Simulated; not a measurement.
input.yaml

```yaml
crystal:
  lattice:
    - [3.6255431205, 0.0, 0.0]
    - [-1.8127715602, 3.1398124449, 0.0]
    - [0.0, 0.0, 5.8541770713]
  atoms:
    - { symbol: La, position: [0.3333333333, 0.6666666667, 0.25] }
    - { symbol: La, position: [0.6666666667, 0.3333333333, 0.75] }
hamiltonian:
  xc: pbe
  pseudopotentials:
    kind: paw
    paw:
      La: "pseudopotentials/La.paw"
basis:
  ecutwfc: 420
  fft_grid_basis: typed
kpoints:
  mp_grid: { grid: [16, 16, 9], shift: [0, 0, 0] }
magnetization:
  spin_polarized: false
scf:
  occupations: { method: fermi_dirac, width: 0.1 }
output:
  stress: true
```

Output

```
Engine: dft, x86_64-unknown-linux-gnu
Pseudopotentials: kind: paw
Pseudopotential: La, paw, valence charge 11, recommended cutoff 420 eV (normal) 
Functional definition: PBE
  parameter kappa = 0.804
  parameter beta = 0.06672455060314922
  exchange = pbe_x(kappa = kappa, mu = beta*pi^2/3)
  correlation = pbe_c(beta = beta)
Crystal: 2 atoms, lattice volume = 66.641 Å³
Basis set: ecut = 420 eV, 1303 PW (Γ)
Bands: 15, of which v1, the nominal top of the filled ones, is band 11 counted from 1 (10 counted from 0)
Symmetry: 24 space group operations
Space group: P63/mmc (ITA 194), of the structure as read, at distance tolerance 4.1e-5 Å
k-points: 150 of 2304
Non-local potential: La, projectors of the file, l = 0: 3, l = 1: 2, l = 2: 2, l = 3: 3
PAW form: soft (Blöchl's): semilocal exchange-correlation on the pseudo side does not see the compensation charge
PAW one-centre angular grid: La, 590 points (default); XC on 64 Gauss nodes
Initial density: superposition of atomic densities (neutral atoms: chi_scale 0, normalization atom), corrected by the library's trained network
Initial wavefunctions: pseudopotential atomic-orbital guess
Functional: x = pbe(κ = 0.804, μ = 0.2195149727645171), c = pbe(β = 0.06672455060314922)
SCF iter   1: F=—  HF=-12500.102338 eV  |F-HF|=—  |Δ(HF+E_count)|=         —  Δρ=2.47e-3  dr2=2.41e-3  ethr=1.77e-3  ⟨swp⟩=5.2  Hψ=11821  notcnv=0
SCF iter   2: F=—  HF=-12500.101251 eV  |F-HF|=—  |Δ(HF+E_count)|=   1.09e-3  Δρ=1.48e-3  dr2=9.48e-4  ethr=1.10e-5  ⟨swp⟩=2.0  Hψ=4718  notcnv=0
SCF iter   3: F=—  HF=-12500.101696 eV  |F-HF|=—  |Δ(HF+E_count)|=   4.46e-4  Δρ=2.36e-4  dr2=3.30e-5  ethr=4.31e-6  ⟨swp⟩=2.9  Hψ=4437  notcnv=0
SCF iter   4: F=—  HF=-12500.101693 eV  |F-HF|=—  |Δ(HF+E_count)|=   3.25e-6  Δρ=7.04e-5  dr2=3.77e-6  ethr=1.50e-7  ⟨swp⟩=2.9  Hψ=4332  notcnv=0
SCF iter   5: F=—  HF=-12500.101693 eV  |F-HF|=—  |Δ(HF+E_count)|=   2.12e-7  Δρ=1.63e-5  dr2=1.75e-7  ethr=1.72e-8  ⟨swp⟩=1.9  Hψ=2586  notcnv=0
SCF iter   6: F=-12500.101693 eV  HF=-12500.101693 eV  |F-HF|=9.30e-10  |Δ(HF+E_count)|=   3.50e-8  Δρ=3.13e-6  dr2=6.49e-9  ethr=4.55e-10  ⟨swp⟩=4.0  Hψ=7986  notcnv=0
SCF 1 converged in 6 iterations: F = -12500.101693 eV  dr2 = 6.49e-9
SCF converged after 6 iterations
Free energy (F): -12500.101693 eV
Harris-Foulkes:  -12500.101693 eV  (|F-HF|=9.30e-10)
Internal energy: -12499.982280 eV  (E = F + TS)
E sigma→0 (E₀):  -12500.041987 eV
Entropy (-TS):   -0.119413 eV (-59.706 meV/atom)
Fermi energy:    12.472439 eV
--- Per-component energies (eV) ---
  E_band       = -55.905116
  E_kinetic    = 390.229642
  E_local      = -595.012858  (includes V_loc(G=0)·N_el)
  E_nonlocal   = 189.759413
  E_hartree    = 191.079853
  E_xc         = -280.313130
  E_vxc        = -297.442895  (∫ρ·V_xc dr)
  E_paw        = -10831.933728  (= ΣΔE_a)
  E_vpaw       = -125.597008  (= ΣTr[D̂ρ^β])
  E_aug_tail   = -0.000000  (compensation charges beyond the density's cutoff)
  E_ewald      = -1563.791472
  E_smearing   = -0.119413  (= −TS)
  E_closure    = -0.000000  (closes the sum)
  Σ components = -12500.101693   (vs F -12500.101693, Δ=0.00e0)
--- Stress (GPa, compression-positive) ---
        3.513429       0.000000       0.000000
       -0.000000       3.513429       0.000000
        0.000000       0.000000       4.005481
  P = ⅓ Tr σ = 3.6774 GPa (36.774 kbar)
```

The PBE equation of state behind this (2 atoms in its input) took 14 s (wall time) on one thread (processor not recorded). The program was a development build.
